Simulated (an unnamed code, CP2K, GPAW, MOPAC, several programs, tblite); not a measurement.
AlBP2 (ordering on zincblende) from semi-empirical methods to plane-wave DFT

AlBP2 as one 4-atom ordering (P-4m2) on the zincblende lattice, relaxed with r2SCAN in the unnamed code, was computed with several methods. It is tetragonal, P-4m2 (No. 115); conventional cell a = 3.492 Å, c = 5.214 Å, 15.89 Å³ an atom. B has 4 P at 2.06 Å; P has 2 B at 2.06 Å and 2 Al at 2.31 Å; Al has 4 P at 2.31 Å. Simulation only: spin-unpolarised, and no claim that this is the phase found in nature.

```cif
data_structure
_symmetry_space_group_name_H-M 'P 1'
_symmetry_Int_Tables_number 1
_cell_length_a 3.4921
_cell_length_b 3.4921
_cell_length_c 5.2136
_cell_angle_alpha 90.000
_cell_angle_beta 90.000
_cell_angle_gamma 90.000
_cell_volume 63.58
loop_
_atom_site_label
_atom_site_type_symbol
_atom_site_fract_x
_atom_site_fract_y
_atom_site_fract_z
_atom_site_occupancy
B1 B 0.00000 0.00000 0.00000 1
P1 P 0.00000 0.50000 0.20914 1
Al1 Al 0.50000 0.50000 0.50000 1
P2 P 0.50000 0.00000 0.79086 1
```

Gaps and times are for a single point on this cell; volume and bulk modulus come from each method's own relaxation or energy curve at fixed shape, which is too stiff where a cell has free coordinates or axes. Times are rough, from shared hosts (Arm Neoverse V1), and each method has its own mesh and cell size. A dagger marks a closed or tiny gap in a crystal that DFT finds insulating: a failure of the method or a wrong SCF state. A double dagger marks a value from a curve with shape and coordinates held. PM6 (MOPAC), PM7 (MOPAC), GFN1-xTB (tblite), GFN2-xTB (tblite) treat a cluster of cells at its zone centre, which samples few k points: where these miss a band edge, the gap comes out too large for that reason alone. Gaps from k meshes are read at a limited set of points (mesh, symmetry points, PBE's band edges), so each method's own least gap may be somewhat smaller. xTB and the PM methods were fitted mostly to molecules, and can miss a solid's gap by electronvolts. Minimal bases can be far off for gaps. GLLB-SC's gap includes the derivative discontinuity. d marks a direct gap, i an indirect one (no mark: not told apart), a dash a value that wasn't computed or didn't pass its checks.

```
                              method              kind  gap (eV)  own volume (Å³/atom)  bulk modulus (GPa)  atoms computed  processor time
light PBE (260 eV and a coarse mesh)  light plane-wave    0.73 i                16.13‡                112‡               4           1.1 s
                      PBE/SZV (CP2K)       small basis    3.15 i                17.00‡                108‡               4               –
                   GFN1-xTB (tblite)     tight binding     0.13†                     –                   –              72               –
                                 PBE         semilocal    0.72 i                 16.04                112‡               4             7 s
                   GFN2-xTB (tblite)     tight binding      1.44                16.48‡                103‡              72               –
                         PM7 (MOPAC)    semi-empirical      4.06                     –                   –              72               –
                     PBE/DZVP (CP2K)       small basis    0.75 i                16.07‡                111‡               4               –
              PBE/single zeta (GPAW)       small basis    2.07 i                     –                   –               4               –
                      GLLB-SC (GPAW)   model potential      1.33                     –                   –               4               –
                              r2SCAN         semilocal    0.95 i                 15.89                119‡               4            18 s
                         PM6 (MOPAC)    semi-empirical      6.07                     –                   –              72               –
```

Against r2SCAN (0.95 eV) and with closed or daggered gaps left aside, the nearest gap at the points sampled is that of PBE/DZVP (CP2K) (-0.20 eV) and the farthest that of PM6 (MOPAC) (+5.12 eV). r2SCAN is only a yardstick of convenience: semilocal gaps usually lie below measured ones, which GLLB-SC and hybrids aim to mend.

Volumes against r2SCAN's: PBE +0.9 %.
